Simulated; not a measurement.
An input:

```yaml
crystal:
  lattice:
    - [5.61999395, 0.0, 0.0]
    - [-2.809996975, 4.8670575298, 0.0]
    - [0.0, 0.0, 3.2649614341]
  atoms:
    - { symbol: Sn, position: [1.0, 1.0, 0.0] }
    - { symbol: Sn, position: [0.3333333333, 0.6666666667, 0.5] }
    - { symbol: Sn, position: [0.6666666667, 0.3333333333, 0.5] }
hamiltonian:
  xc: blyp
  pseudopotentials:
    kind: paw
    paw:
      Sn: "pseudopotentials/Sn.paw"
basis:
  ecutwfc: 420
  fft_grid_basis: typed
kpoints:
  mp_grid: { grid: [7, 7, 11], shift: [0, 0, 0] }
magnetization:
  spin_polarized: false
scf:
  occupations: { method: fermi_dirac, width: 0.1 }
  lower_state_search: "off"
output:
  stress: true
  write_density: true
  write_potential: true
  elf: true
  volumetric_format: npy
```

and its output:

```
Engine: dft, x86_64-unknown-linux-gnu
Pseudopotentials: kind: paw
Pseudopotential: Sn, paw, valence charge 14, recommended cutoff 420 eV (normal) 
Functional definition: BLYP
  parameter beta = 0.0042
  parameter a = 0.04918
  parameter b = 0.132
  parameter c = 0.2533
  parameter d = 0.349
  exchange = b88_x(beta = beta)
  correlation = lyp_c(a = a, b = b, c = c, d = d)
Crystal: 3 atoms, lattice volume = 89.306 Å³
Basis set: ecut = 420 eV, 1751 PW (Γ), exchange–correlation on 80×80×48 points (8 copies of the dense FFT grid, shifted against one another)
Bands: 26, of which v1, the nominal top of the filled ones, is band 21 counted from 1 (20 counted from 0)
Symmetry: 24 space group operations
Space group: P6/mmm (ITA 191), of the structure as read, at distance tolerance 4.5e-5 Å
k-points: 48 of 539
Non-local potential: Sn, projectors of the file, l = 0: 2, l = 1: 2, l = 2: 2, l = 3: 2
PAW form: soft (Blöchl's): semilocal exchange-correlation on the pseudo side does not see the compensation charge
PAW frozen core: Sn, regenerated for the run's functional, and the local potential with it (the file was generated under x = pbe(κ = 0.804, μ = 0.2195149727645171), c = pbe(β = 0.06672455060314922))
PAW one-centre angular grid: Sn, 590 points (default); XC on 64 Gauss nodes
Initial density: superposition of atomic densities (neutral atoms: chi_scale 0, normalization atom), corrected by the library's trained network
Initial wavefunctions: pseudopotential atomic-orbital guess
Functional: x = b88, c = lyp
SCF iter   1: F=—  HF=-18121.154556 eV  |F-HF|=—  |Δ(HF+E_count)|=         —  Δρ=6.64e-3  dr2=3.29e-2  ethr=1.77e-3  ⟨swp⟩=6.3  Hψ=5575  notcnv=0
SCF iter   2: F=—  HF=-18121.150075 eV  |F-HF|=—  |Δ(HF+E_count)|=   4.48e-3  Δρ=4.33e-3  dr2=1.53e-2  ethr=7.84e-5  ⟨swp⟩=1.1  Hψ=1639  notcnv=0
SCF iter   3: F=—  HF=-18121.149055 eV  |F-HF|=—  |Δ(HF+E_count)|=   1.02e-3  Δρ=1.12e-3  dr2=9.81e-4  ethr=3.63e-5  ⟨swp⟩=2.1  Hψ=2027  notcnv=0
SCF iter   4: F=—  HF=-18121.148828 eV  |F-HF|=—  |Δ(HF+E_count)|=   2.27e-4  Δρ=2.85e-4  dr2=1.14e-4  ethr=2.34e-6  ⟨swp⟩=2.1  Hψ=2210  notcnv=0
SCF iter   5: F=—  HF=-18121.148849 eV  |F-HF|=—  |Δ(HF+E_count)|=   2.07e-5  Δρ=1.51e-4  dr2=1.80e-5  ethr=2.71e-7  ⟨swp⟩=3.0  Hψ=2359  notcnv=0
SCF iter   6: F=—  HF=-18121.148853 eV  |F-HF|=—  |Δ(HF+E_count)|=   4.10e-6  Δρ=6.55e-5  dr2=2.69e-6  ethr=4.29e-8  ⟨swp⟩=2.0  Hψ=1544  notcnv=0
SCF iter   7: F=-18121.148852 eV  HF=-18121.148852 eV  |F-HF|=3.51e-8  |Δ(HF+E_count)|=   9.22e-7  Δρ=8.86e-6  dr2=7.23e-8  ethr=2.38e-10  ⟨swp⟩=8.5  Hψ=9200  notcnv=0
SCF 1 converged in 7 iterations: F = -18121.148852 eV  dr2 = 7.23e-8
SCF converged after 7 iterations
Free energy (F): -18121.148852 eV
Harris-Foulkes:  -18121.148852 eV  (|F-HF|=3.51e-8)
Internal energy: -18121.082583 eV  (E = F + TS)
E sigma→0 (E₀):  -18121.115717 eV
Entropy (-TS):   -0.066269 eV (-22.090 meV/atom)
Fermi energy:    10.041567 eV
--- Per-component energies (eV) ---
  E_band       = -276.533452
  E_kinetic    = 559.059418
  E_local      = -2677.029851  (includes V_loc(G=0)·N_el)
  E_nonlocal   = -100.181129
  E_hartree    = 1635.175500
  E_xc         = -1140.819741
  E_vxc        = -282.940736  (∫ρ·V_xc dr)
  E_paw        = -12457.920479  (= ΣΔE_a)
  E_vpaw       = -1045.802904  (= ΣTr[D̂ρ^β])
  E_aug_tail   = -0.000001  (compensation charges beyond the density's cutoff)
  E_ewald      = -3938.987469
  E_core_change = -0.378831  (= ΣΔE_core)
  E_smearing   = -0.066269  (= −TS)
  E_closure    = -0.000000  (closes the sum)
  Σ components = -18121.148852   (vs F -18121.148852, Δ=0.00e0)
--- Stress (GPa, compression-positive) ---
        1.078280       0.000000      -0.000000
       -0.000000       1.078280       0.000000
       -0.000000       0.000000       2.210879
  P = ⅓ Tr σ = 1.4558 GPa (14.558 kbar)
--- Band table (eV; the first three rows and the last of 48) ---
  k-point 0: bands = ["-11.7220", "-11.6472", "-11.6472", "-11.5927", "-11.5927", "-11.5104", "-11.4329", "-11.4147", "-11.4147", "-11.3540", "-11.3540", "-11.3517", "-11.3517", "-11.3117", "-11.3117", "-0.4979", "3.8757", "4.2044", "7.7460", "7.7460", "7.8164", "7.8164", "13.5543", "16.5953", "16.5953", "17.3197"]
  k-point 1: bands = ["-11.7069", "-11.6472", "-11.6472", "-11.5985", "-11.5985", "-11.4959", "-11.4173", "-11.4142", "-11.4142", "-11.3588", "-11.3588", "-11.3505", "-11.3505", "-11.3164", "-11.3164", "-0.3800", "3.9641", "4.3151", "7.8533", "7.8533", "7.9411", "7.9411", "12.3259", "16.4398", "16.5116", "16.5116"]
  k-point 2: bands = ["-11.6661", "-11.6475", "-11.6475", "-11.6139", "-11.6139", "-11.4569", "-11.4131", "-11.4131", "-11.3753", "-11.3714", "-11.3714", "-11.3477", "-11.3477", "-11.3286", "-11.3286", "-0.0268", "4.2105", "4.6472", "8.1649", "8.1649", "8.3115", "8.3115", "10.3664", "14.4815", "14.6215", "16.0372"]
  k-point 47: bands = ["-11.6572", "-11.6568", "-11.6420", "-11.6404", "-11.5402", "-11.4559", "-11.4219", "-11.4048", "-11.4022", "-11.3885", "-11.3863", "-11.3649", "-11.2949", "-11.2666", "-11.2563", "3.6252", "4.1812", "4.3175", "6.5956", "7.1299", "7.5970", "10.7842", "11.2478", "12.3913", "12.4391", "13.2731"]
```

The BLYP equation of state behind this (3 atoms in its input) took 4.8 s on 2 threads of Intel Xeon Platinum 8488C (Sapphire Rapids). The host was shared, so the time is rough. The program was a development build.
